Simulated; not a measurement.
Method: DFT PBE, scalar-relativistic, plane waves, PAW. Settings: cutoff 420 eV, Γ-centred meshes spaced at most about 0.3 Å⁻¹ (2π included), Gaussian smearing. No spin polarisation.

These are static total energies at zero pressure.

Two forms of Rb2PtC2 were relaxed alike.

1. Space group Immm (No. 71), orthorhombic, a = 4.157 Å, b = 5.759 Å, c = 10.206 Å. Rb has 2 C at 3.10 Å, 1 Pt at 3.30 Å, 2 C at 3.36 Å, 1 Rb at 3.60 Å and 2 C at 3.79 Å; Pt has 4 C at 2.18 Å and 2 Rb at 3.30 Å; around C lie 1 C at 1.32 Å, 2 Pt at 2.18 Å, 2 Rb at 3.10 Å and 2 Rb at 3.36 Å.

2. Space group Immm (No. 71), orthorhombic, a = 4.157 Å, b = 5.981 Å, c = 9.693 Å. Rb is surrounded by 2 C at 3.22 Å, 1 Rb at 3.39 Å, 2 Pt at 3.44 Å, 4 C at 3.55 Å and 2 Pt at 3.78 Å; Pt has 4 C at 2.18 Å, 4 Rb at 3.44 Å and 4 Rb at 3.78 Å; C is surrounded by 1 C at 1.33 Å, 2 Pt at 2.18 Å, 2 Rb at 3.22 Å and 4 Rb at 3.55 Å.

**Question.** Which is lower in energy, and by how much?

**Answer.** Cell 1 is lower, by 13 meV/atom. Cell 1 has space group Immm (No. 71), 24.4 Å³/atom and a gap of 0.10 eV on its mesh; cell 2 has space group Immm (No. 71), 24.1 Å³/atom and a gap of 0.13 eV. Counting C atoms around Pt and Rb (those within 1.25 times the shortest such distance or 1.15 times the sum of covalent radii, 1.27 where that leaves under three; a plus sign parts nearer from farther groups), cell 1 has Rb 4+2, Pt 4 and cell 2 has Rb 2+4, Pt 4. Cell 1 and cell 2 both hold C–C pairs. Even the lower one lies +0.36 eV/atom against the reference forms of the elements (uncorrected), so neither is stable at this level. Both come from invented guesses. The lowest form computed isn't among them: it has space group P-3m1 (No. 164), 27.2 Å³/atom, is reached from a cell as deposited in COD and lies 0.43 eV/atom below the best shown.

Spin–orbit coupling, which can matter for Pt, is left out. Kohn–Sham gaps at this level usually fall short of measured ones. Cells relaxed within their symmetry can be saddle points. Some candidate types were left out of the draw beforehand, so a known form may be missing.
